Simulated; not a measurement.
GeBr₂: a two-dimensional sheet

The cell was found from a structure generator's guess, not taken from experiment.

The calculation used DFT PBE, scalar-relativistic, plane waves, PAW. Settings: cutoff 420 eV, Γ-centred mesh 4×4×1 on the computed 12-atom cell, Gaussian smearing of 0.02 eV; no spin polarisation.

The sheet is periodic along a and b; c holds vacuum.

```xyz
12
Lattice="8.5119 0.0054 0.0000 -0.0037 7.0717 0.0000 0.0000 0.0000 30.2171" Properties=species:S:1:pos:R:3 pbc="T T F"
Ge    0.0243    0.1394    7.9295
Ge    4.2765    6.9352    8.0701
Ge    2.1022    3.6768    7.9299
Ge    6.3578    3.4009    8.0703
Br    1.9024    1.2983    6.4535
Br    6.6447    1.0443    6.3654
Br    8.2492    2.5008    9.6347
Br    4.4796    2.2413    9.5465
Br    2.3858    6.0329    9.6337
Br    6.1558    5.7773    9.5466
Br    3.9927    4.5783    6.3664
Br    0.2224    4.8342    6.4535
```

Formation energies are uncorrected and refer to the elements' standard structures at the same level. The references include crystalline Br.

For GeBr₂, the layer group is p2_1/b11 (No. 17) and the in-plane cell is a = 8.512 Å, b = 7.072 Å, γ = 90.0°. The area per atom is 5.02 Å² and the thickness between the outermost nuclei is 3.27 Å. The energy over the elements is −0.584 eV/atom and the band gap over mesh and path is 2.50 eV. The löwdin character of the top 1 eV of the valence band is Br 4p 82 %, Ge 4s 14 %. The löwdin character of the lowest 1 eV of the conduction band is Ge 4p 72 %, Br 4p 17 %.

Levels along Y–Γ–Z, in eV from a zero inside the gap, sorted by energy at each point. Points in fractions of the primitive reciprocal vectors: Y (0.500 0.000 0.000), Γ (0.000 0.000 0.000), Z (0.000 -0.500 0.000).
```csv
point,"k (1/Å, with 2π)",band 53,band 54,band 55,band 56,band 57,band 58,band 59
Y,0.000,-1.41,-1.41,-1.26,-1.26,2.04,2.04,2.47
-,0.184,-1.67,-1.49,-1.37,-1.26,1.55,2.31,2.44
Γ,0.369,-1.86,-1.77,-1.42,-1.30,1.26,2.23,2.34
-,0.591,-1.72,-1.60,-1.55,-1.39,1.69,2.15,2.27
Z,0.813,-1.81,-1.81,-1.38,-1.38,2.00,2.00,2.19
```

The last run used a 4×4×1 mesh for its 12-atom cell and Gaussian smearing of 0.02 eV. Kohn–Sham gaps at this level usually fall short of measured ones. The reference form of Br is held partly by dispersion forces, which this level lacks.

Run time: one of the runs behind this, the PBE single point (12 atoms in its input), took 2.8 min (wall time) on 4 threads of Intel Xeon Platinum 8375C (Ice Lake), with a peak memory of 5.3 GiB. The command was `dft run input.yaml --threads 4 --pin off --max-ram 8192MiB --backend cpu --events-out ev --progress --plain --runs-dir out`. The host was shared, so the time is rough. The program was a development build.
